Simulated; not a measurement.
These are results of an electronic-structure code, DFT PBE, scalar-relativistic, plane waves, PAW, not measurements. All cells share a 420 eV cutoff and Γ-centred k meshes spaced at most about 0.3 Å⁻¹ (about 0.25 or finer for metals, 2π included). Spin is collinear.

These are static total energies at zero pressure.

Question: Order these relaxed structures of NbVS3 by energy, lowest first, with the energy over the lowest of them.
A.
(parallel moments up to 2.3 μB, with smaller opposite ones on S)
```
Nb V S
1.0
     4.54015    0.00000    0.00000
     0.00000    4.54015    0.00000
     0.00000    0.00000    4.54015
Nb V S
1 1 3
Direct
  0.00000 0.00000 0.00000
  0.50000 0.50000 0.50000
  0.00000 0.50000 0.50000
  0.50000 0.50000 0.00000
  0.50000 0.00000 0.50000
```

B.
(parallel moments up to 3.2 μB)
```
Nb V S
1.0
     4.77231    0.00000    0.00000
     0.00000    4.77231    0.00000
     0.00000    0.00000    4.77231
Nb V S
1 1 3
Cartesian
  2.3862 2.3862 2.3862
  0.0000 0.0000 0.0000
  0.0000 2.3862 2.3862
  2.3862 0.0000 2.3862
  2.3862 2.3862 0.0000
```

C.
(parallel moments up to 2.0 μB)
```
Nb V S
1.0
     4.64911    0.00000    0.00000
     0.00000    4.64911    0.00000
     0.00000    0.00000    6.37101
Nb V S
1 1 3
Direct
  0.00000 0.00000 0.49718
  0.50000 0.50000 0.41238
  0.50000 0.00000 0.34678
  0.00000 0.00000 0.83483
  0.00000 0.50000 0.34678
```

Answer: C (0 meV/atom), B (514 meV/atom), A (608 meV/atom). Forms: C P4mm; B cubic perovskite type, Pm-3m; A cubic perovskite type, Pm-3m. Counting S atoms around Nb and V (those within 1.25 times the shortest such distance or 1.15 times the sum of covalent radii, 1.27 where that leaves under three; a plus sign parts nearer from farther groups; the shortest distance is added where it exceeds 1.18 times the sum of covalent radii): C has Nb 1+4, V 4; B has Nb 6, V 12 from 3.4 Å; A has Nb 12 from 3.2 Å, V 6. All come from invented guesses.

No dispersion correction is applied, so the spacing and binding between layers, chains or molecules are poorly described (P4mm), and this can change margins and order among such cells. No Hubbard U is applied to the 3d shell of V. Another magnetic order may lie lower. Cells relaxed within their symmetry can be saddle points. Some structure types and database cells were kept out of the candidates from the start, so a known form may be missing.
